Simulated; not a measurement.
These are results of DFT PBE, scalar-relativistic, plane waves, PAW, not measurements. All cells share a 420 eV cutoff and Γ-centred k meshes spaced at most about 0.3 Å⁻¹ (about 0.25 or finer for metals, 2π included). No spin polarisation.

All energies are static (0 K, no zero-point motion).

Two relaxed structures of Cd₃F:

1. Space group P4/mmm (No. 123), tetragonal, a = 3.184 Å, c = 7.699 Å. Around Cd on a site of symmetry 4mm lie 4 F at 2.80 Å and 9 Cd at 3.14–3.32 Å; around Cd on a site of symmetry 4/mmm lie 12 Cd at 3.14–3.18 Å; F has 8 Cd at 2.80 Å and 4 F at 3.18 Å.

2. Space group Pm-3n (No. 223), cubic, a = 5.492 Å. Cd is surrounded by 2 Cd at 2.75 Å, 4 F at 3.07 Å and 8 Cd at 3.36 Å; F is surrounded by 12 Cd at 3.07 Å (long against the sum of covalent radii).

Task: Which form is favoured at zero pressure, and by what margin per atom?

Result: Cell 1 is lower, by 80 meV/atom. Cell 1 has space group P4/mmm (No. 123), 19.5 Å³/atom and no gap on its mesh; cell 2 has space group Pm-3n (No. 223), 20.7 Å³/atom and no gap. Counting Cd atoms around F (those within 1.25 times the shortest such distance or 1.15 times the sum of covalent radii, 1.27 where that leaves under three; the shortest distance is added where it exceeds 1.18 times the sum of covalent radii), cell 1 has F 8 from 2.8 Å and cell 2 has F 12 from 3.1 Å. The denser one is the lower, and pressure would at first widen the difference. Both come from invented guesses. The lowest form computed isn't among them: it has space group R-3c (No. 167), 20.9 Å³/atom and lies 26 meV/atom below the best shown.

In P4/mmm an odd number of electrons in the primitive cell allows no gap without spin; a larger cell or a magnetic state could open one. Cells relaxed within their symmetry can be saddle points. Some types were kept out of the candidates beforehand, so the set may lack a known form.
